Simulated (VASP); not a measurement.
Wanted: the native input for a VASP 6.6.1 run.

- Task: single point
- Functional: PBE-based screened hybrid
- Potentials or basis: VASP PAW PBE potentials, release 64 (Sr_sv, Te)
- Cutoff: 520 eV
- k mesh: 3 × 3 × 2
- Occupations: gaussian, width 0.01 eV
- Spin: no spin polarisation
- Dipole correction: no
- Exchange at q = 0: truncated
- Grid for exact exchange (PRECFOCK): Normal
- Share of exact exchange: 0.75
- Screening parameter: 0.3
- Further INCAR settings: ALGO = Normal; EDIFF = 1e-07; NBANDS = 24

Crystal: SrTe.

```
Sr Te
1.0
     5.67712    0.00000    0.00000
    -2.83856    4.91653    0.00000
     0.00000    0.00000    6.64182
Sr Te
2 2
Direct
  0.33333 0.66667 0.93750
  0.66667 0.33333 0.43750
  0.33333 0.66667 0.43750
  0.66667 0.33333 0.93750
```

The cell was built by a generator and needn't be a form met in nature.

These files were run (other wordings do the same):

POSCAR

```
SrTe
1.0
    5.6771238615      0.0000000000      0.0000000000
   -2.8385619308      4.9165334845      0.0000000000
    0.0000000000      0.0000000000      6.6418215129
Sr Te
2 2
Direct
    0.3333333333      0.6666666667     -0.0625034512
    0.6666666667      0.3333333333      0.4374965488
    0.3333333333      0.6666666667      0.4375034512
    0.6666666667      0.3333333333      0.9375034512
```

INCAR.step1

```
SYSTEM = SrTe
ALGO = Normal
EDIFF = 1E-5
ENCUT = 520
GGA = PE
ISIF = 2
ISMEAR = 0
LASPH = .True.
LREAL = .False.
LWAVE = .True.
NBANDS = 24
NELM = 100
PREC = Accurate
SIGMA = 0.01
```

INCAR.step2

```
SYSTEM = SrTe
AEXX = 0.75
ALGO = Normal
EDIFF = 1E-7
ENCUT = 520
GGA = PE
HFSCREEN = 0.3
ISIF = 2
ISMEAR = 0
ISTART = 1
LASPH = .True.
LCHARG = .True.
LELF = .True.
LHFCALC = .True.
LREAL = .False.
LVHAR = .True.
LWAVE = .False.
NBANDS = 24
NELM = 100
PREC = Accurate
PRECFOCK = Normal
SIGMA = 0.01
```

KPOINTS

```
k-points
0
Gamma
  3 3 2
  0 0 0
```

Potentials or basis: VASP PAW PBE potentials, release 64 (Sr_sv, Te).

Launch:

```sh
$ cat potpaw_PBE.64/Sr_sv/POTCAR potpaw_PBE.64/Te/POTCAR > POTCAR
$ cp INCAR.step1 INCAR
$ mpirun -np 1 vasp_std > vasp.out
$ cp INCAR.step2 INCAR
$ mpirun -np 1 vasp_std > vasp.out
```

Results of the run:

| Quantity | Value |
| --- | --- |
| Pressure | -0.7 GPa |
| Band gap on the k mesh | 3.90 eV, direct |

Caveat: the k mesh is coarse (spacing up to 0.47 Å⁻¹), so the values aren't converged; the PAW data sets were made with another functional, which shifts forces and pressure a little; spin-orbit coupling is left out, which moves the levels of the heavy elements; an odd mesh through Γ misses points on the zone boundary, where band edges often lie.

Run time: 19 min on 1 thread of Intel(R) Xeon(R) Platinum 8375C CPU @ 2.90GHz (Ice Lake), with other jobs on the host, peak memory 0.41 GiB.
